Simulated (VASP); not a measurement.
# Fe₃Ge: energy at fixed spin moment

Fe₃Ge, Fm-3m (no. 225), 4 atoms in the cell. R2SCAN, fixed spin moment; PAW potentials Ge_d, Fe (PBE set).

The cell is changed on purpose: volume scaled by 0.94.

Volume against the source cell: 0.94.

## Input

INCAR.step1:
```
PREC = Accurate ; ENCUT = 450
EDIFF = 1E-7 ; NELM = 200
ALGO = Normal ; ISMEAR = 1
SIGMA = 0.1 ; LREAL = F
LASPH = T ; LMAXMIX = 4
LORBIT = 11 ; LWAVE = F
LCHARG = F ; METAGGA = R2SCAN
LMIXTAU = T ; ISPIN = 2
ISIF = 2 ; NUPDOWN = 0.0
MAGMOM = 0 0 0 0
```

INCAR.step2, as INCAR.step1 but for:
```
- NUPDOWN = 0.0
- MAGMOM = 0 0 0 0
+ NUPDOWN = 1.12
+ MAGMOM = 0 0.375 0.375 0.375
```

INCAR.step3 to INCAR.step9 change the same tags again: MAGMOM = 0 0.75 0.75 0.75, 0 1.125 1.125 1.125, 0 1.5 1.5 1.5, 0 1.875 1.875 1.875, 0 2.25 2.25 2.25, 0 2.625 2.625 2.625, 0 3 3 3; NUPDOWN = 2.25, 3.38, 4.5, 5.62, 6.75, 7.88, 9.0.

INCAR.step10, as INCAR.step9 but for:
```
- NUPDOWN = 9.0
```

KPOINTS:
```
k-points
0
Gamma
  13 13 13
```

POSCAR:
```
Fe3Ge
1.0
    0.0000000000      2.8168835416      2.8168835416
    2.8168835416      0.0000000000      2.8168835416
    2.8168835416      2.8168835416      0.0000000000
Ge Fe
1 3
Direct
    0.0000000000      0.0000000000      0.0000000000
    0.7500000000      0.7500000000      0.7500000000
    0.2500000000      0.2500000000      0.2500000000
    0.5000000000      0.5000000000      0.5000000000
```

Commands (each step's output is kept before the next begins):
```
cat potpaw_PBE.64/Ge_d/POTCAR potpaw_PBE.64/Fe/POTCAR > POTCAR
cp INCAR.step1 INCAR
mpirun -np 4 vasp_std > vasp.out
rm WAVECAR CHG
cp INCAR.step2 INCAR
mpirun -np 4 vasp_std > vasp.out
rm WAVECAR CHG
cp INCAR.step3 INCAR
mpirun -np 4 vasp_std > vasp.out
rm WAVECAR CHG
cp INCAR.step4 INCAR
mpirun -np 4 vasp_std > vasp.out
rm WAVECAR CHG
cp INCAR.step5 INCAR
mpirun -np 4 vasp_std > vasp.out
rm WAVECAR CHG
cp INCAR.step6 INCAR
mpirun -np 4 vasp_std > vasp.out
rm WAVECAR CHG
cp INCAR.step7 INCAR
mpirun -np 4 vasp_std > vasp.out
rm WAVECAR CHG
cp INCAR.step8 INCAR
mpirun -np 4 vasp_std > vasp.out
rm WAVECAR CHG
cp INCAR.step9 INCAR
mpirun -np 4 vasp_std > vasp.out
rm WAVECAR CHG
cp INCAR.step10 INCAR
mpirun -np 4 vasp_std > vasp.out
```

## Result

- Moment at the minimum, by a parabola in the squared moment through the lowest point and its neighbours (muB per cell): 6.68
- Energy there by the same parabola, against the smallest moment (meV/atom): -564.2
- Moment left free (muB per cell): 6.70
- Energy at the first moment above zero (meV/atom): -17.4

Energy at fixed total moment:

| Moment (muB per cell) | Energy (meV/atom) | Pressure (GPa) |
|---|---|---|
| 0.00 | 0.0 | -7.3 |
| 1.12 | -17.4 | -5.1 |
| 2.25 | -242.8 | 0.2 |
| 3.38 | -360.6 | -0.5 |
| 4.50 | -473.3 | 0.8 |
| 5.62 | -535.0 | 4.9 |
| 6.75 | -564.1 | 11.6 |
| 7.88 | -511.3 | 20.6 |
| 9.00 | -341.7 | 31.6 |

Limits: Only the total moment is fixed, so points can lie on different arrangements of the site moments; meshes differ slightly between volumes.

VASP 6.6.1 took 4736 s on 4 cores (Intel Xeon Platinum 8259CL @ 2.50GHz (Skylake/Cascade Lake)), a shared host.
